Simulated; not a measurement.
# Two states of CrSeBr

```xyz
6
Lattice="4.2211 -0.0266 -0.0010 -0.0223 3.4845 -0.0083 -0.0021 -0.0214 8.9373" Properties=species:S:1:pos:R:3 pbc="T T T"
Cr    0.9974    0.8340    0.9030
Cr    3.1394    2.5588    8.0464
Se    1.1331    2.5566    8.6478
Se    3.2377    0.7276    0.3036
Br    1.0267    2.6506    2.8669
Br    3.0991    0.8190    6.0204
```

Method: LDA, with U_eff = 4.41 eV on Cr d, V = 1.38 eV between Cr d and Se p within 2.423 Å (all-electron-ortho-atomic projectors); PAW, plane waves to 420 eV, 4×5×2 (shifted by 0.5, 0.5, 0.5 steps) mesh, fermi-dirac occupations (width 0.094 eV), atoms fixed.

State A: Cr1 up, Cr2 up (collinear spin). State B: Cr1 up, Cr2 down (collinear spin).

Which state is lower, and how do they differ?

State A is lower by 34.4 meV an atom at zero smearing.

```tsv
state	free energy (meV/atom)	largest moment in a small sphere (μB)	net moment (μB/cell)	gap on mesh (eV)	pressure (GPa)	largest force (eV/Å)
A	0.0	2.45	6.00	0.86	32.3	10.65
B	34.5	2.32	0.00	1.10	32.2	10.81
```

Origin: a cell with some sites substituted, so it need not be a known compound. Caveats: an odd or shifted mesh can miss the band edges, so this level's true gap may be smaller; atoms or cell far from equilibrium.

Cost: of two timed runs behind this (inputs of 6 atoms), the shorter took 17 s of wall time and the longer 22 s, on one thread (processor not recorded). The program was a development build.
